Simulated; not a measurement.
# Is this BeZn3Te4 structure a true minimum?

It was reached by relaxing an invented guess, and it needn't be the stable form of this composition.

Level of theory: DFT PBE, scalar-relativistic, plane waves, PAW. Settings: cutoff 420 eV, Γ-centred mesh 6×6×4 on the computed 8-atom cell, Gaussian smearing of 0.02 eV; no spin polarisation.

The cell below (8 atoms, space group P-4m2 (No. 115)) is relaxed within its symmetry.

```
Be Zn Te
1.0
     4.26973    0.00000    0.00000
     0.00000    4.26973    0.00000
     0.00000    0.00000   12.16196
Be Zn Te
1 3 4
Direct
  0.50000 0.50000 0.50000
  0.00000 0.00000 0.74016
  0.00000 0.00000 0.25984
  0.50000 0.50000 0.00000
  0.50000 0.00000 0.60914
  0.00000 0.50000 0.39086
  0.50000 0.00000 0.12999
  0.00000 0.50000 0.87001
```

For the test it was strained at random (σ = 1.5 % a component), the atoms were moved at random (σ = 0.05 Å), and all was relaxed again on a coarse 4×4×1 mesh (in the run’s order of axes) with 0.10 eV smearing, with no symmetry imposed.

These runs have no spin–orbit coupling, which can matter for Te.

Question: What happens?

Answer: It returns, within 1 meV/atom of the unmoved cell on that mesh and with the same symmetry when read at 0.1 Å. So it is stable against the distortions that fit this cell and that this random move excites. Modes that don't fit the cell aren't tested.

Wall times with 8 atoms in the input, where recorded: PBE single point, 5.3 s; PBE cell relaxation (2 runs), 53 s to 3.1 min each. They ran on one thread of Arm Neoverse V2. Launch command: `dft run input.yaml --threads 1 --pin off --max-ram 2560MiB --backend cpu --events-out ev --progress --plain --runs-dir out`. The times give a sense of scale, and aren't a controlled comparison. The hosts were shared with other jobs. The program was a development build.
